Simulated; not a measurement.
## ScF3: a bulk modulus from differences

The cell was relaxed from a distorted copy of a database structure.

Computed with an electronic-structure code, DFT PBE, scalar-relativistic, plane waves, PAW. Plane waves to 420 eV, a 6×6×6 mesh through Γ for the 4-atom cell and 0.02 eV Gaussian smearing; no spin polarisation.

```
Sc F
1.0
     4.06279    0.00000    0.00000
     0.00000    4.06279    0.00000
     0.00000    0.00000    4.06279
Sc F
1 3
Direct
  0.50000 0.50000 0.50000
  0.00000 0.50000 0.50000
  0.50000 0.00000 0.50000
  0.50000 0.50000 0.00000
```

The cell was set to several volumes, with shape and atoms relaxed at each where symmetry leaves them free. Pressure is positive in compression, and energies count from the lowest row.

```tsv
row	V (Å³/atom)	P (GPa)	ΔE (meV/atom)	gap on mesh (eV)
1	14.754	15.20	85.3	6.81
2	15.257	?	?	?
3	15.759	6.38	19.0	6.47
4	16.262	2.94	4.6	6.31
5	16.765	0.02	0.0	6.15
6	17.268	-2.47	4.0	5.99
7	17.771	-4.58	15.2	5.83
8	18.442	-6.91	39.4	5.63
```

**Question.** Find B = −V·ΔP/ΔV from rows 4 and 6 and from rows 1 and 3, and from the two its slope B′ and its value B0 at zero pressure.

**Answer.** Rows 4 and 6 give −(16.262 + 17.268)/2 × (-2.47 − (2.94))/(17.268 − 16.262) = 90.2 GPa at a mean pressure of 0.23 GPa. Rows 1 and 3 give −(14.754 + 15.759)/2 × (6.38 − (15.20))/(15.759 − 14.754) = 133.9 GPa at a mean pressure of 10.79 GPa. So B′ = (133.9 − 90.2)/(10.79 − (0.23)) = 4.14 and B0 = 90.2 − 4.14 × (0.23) = 89.2 GPa. A third-order Birch–Murnaghan fit to all the energies gives B0 = 89.6 GPa and B′ = 4.4.

**Question.** Estimate the pressure and energy of row 2.

**Answer.** From row 5, V0 = 16.765 × (1 + (0.02)/89.2) = 16.769 Å³/atom. Murnaghan's form P = (B0/B′)·[(V0/V)^B′ − 1] gives (89.2/4.14) × [(16.769/15.257)^4.14 − 1] = 10.32 GPa; the computed pressure is 10.42 GPa, so the estimate is off by -0.10 GPa. The work of compression from row 3, with the mean of the two pressures, gives ΔE = 19.0 + (10.32 + 6.38)/2 × (15.759 − 15.257)/160.2 × 1000 = 45.2 meV/atom (1 eV/Å³ = 160.2 GPa); the computed value is 45.2 meV/atom.

**Question.** Fit the gap against pressure through the other rows and estimate it at the computed pressure of row 2.

**Answer.** Over the 7 rows the mean pressure is 1.5114 GPa and the mean gap is 6.170 eV. The sums of products of deviations are S_xx = 339.2 and S_xy = 17.79, so the slope is 17.79/339.2 = 0.05245 (r = 0.99, rms misfit 0.06 eV). At 10.42 GPa the line gives 6.170 + (0.05245) × (10.42 − 1.5114) = 6.64 eV. The computed value is 6.64 eV, so the line is off by 0.00 eV, less than the largest miss among the fitted rows (0.10 eV).

Kohn–Sham gaps at this level usually fall short of measured ones. All volumes keep the k mesh of the relaxed cell. Symmetry constrained the relaxation, so the result can be a saddle point.

Wall times with 4 atoms in the input, where recorded: PBE single point (7 runs), 1.3 to 1.6 s each; PBE cell relaxation, 6.7 s. They ran on one thread of Arm Neoverse V2. Launch command: `dft run input.yaml --threads 1 --pin off --max-ram 2560MiB --backend cpu --events-out ev --progress --plain --runs-dir out`. This isn't a like-for-like benchmark. The hosts were shared, and the program was a development build.
